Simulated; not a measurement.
# Ni3Sn: the cost of one run

Computed with an electronic-structure code (DFT PBE, scalar-relativistic, plane waves, PAW, unless a step's input says otherwise).

## Step 1: The starting structure

The structure is cubic, space group Fm-3m (No. 225). Conventional cell: a = 5.980 Å, b = 5.980 Å, c = 5.980 Å, α = 90.00°, β = 90.00°, γ = 90.00°. Ni (site symmetry m-3m) has 8 Ni at 2.59 Å as nearest neighbours. Ni (site symmetry -43m) is surrounded by 4 Ni at 2.59 Å and 4 Sn at 2.59 Å. Around Sn (site symmetry m-3m) lie 8 Ni at 2.59 Å.

Structure file:

```xyz
4
Lattice="0.0000 2.9900 2.9900 2.9900 0.0000 2.9900 2.9900 2.9900 0.0000" Properties=species:S:1:pos:R:3 pbc="T T T"
Ni    2.9900    2.9900    2.9900
Ni    1.4950    1.4950    1.4950
Ni    4.4850    4.4850    4.4850
Sn    0.0000    0.0000    0.0000
```

This is candidate A: structure reported for this formula (Fm-3m, No. 225).

(A quick probe on a coarse mesh, which set the mesh and smearing, is not shown.)

## Step 3: Relaxing cell and atoms (candidate A)

input.yaml

```yaml
crystal:
  lattice:
    - [0.0, 2.99, 2.99]
    - [2.99, 0.0, 2.99]
    - [2.99, 2.99, 0.0]
  atoms:
    - { symbol: Ni, position: [0.5, 0.5, 0.5] }
    - { symbol: Ni, position: [0.25, 0.25, 0.25] }
    - { symbol: Ni, position: [0.75, 0.75, 0.75] }
    - { symbol: Sn, position: [0.0, 0.0, 0.0] }
basis:
  ecutwfc: 420
kpoints:
  mp_grid: { grid: [14, 14, 14] }
hamiltonian:
  xc: pbe
scf:
  occupations: { method: gaussian, width: 0.1 }
output:
  forces: true
  stress: true
  eigenvalues: true
relax:
  adjacent_minimum: "off"
  f_tol: 0.01
  max_steps: 80
  cell: { stress_tol: 0.05 }
```

Launch:

```
dft run input.yaml --threads 1 --pin off --max-ram 2560MiB --backend cpu --events-out ev --progress --plain --runs-dir out
```

What time and memory should one allow on 1 thread of Intel Xeon 6975P-C (Granite Rapids), shared host?

About 25 s, with a peak of 0.5 GiB.
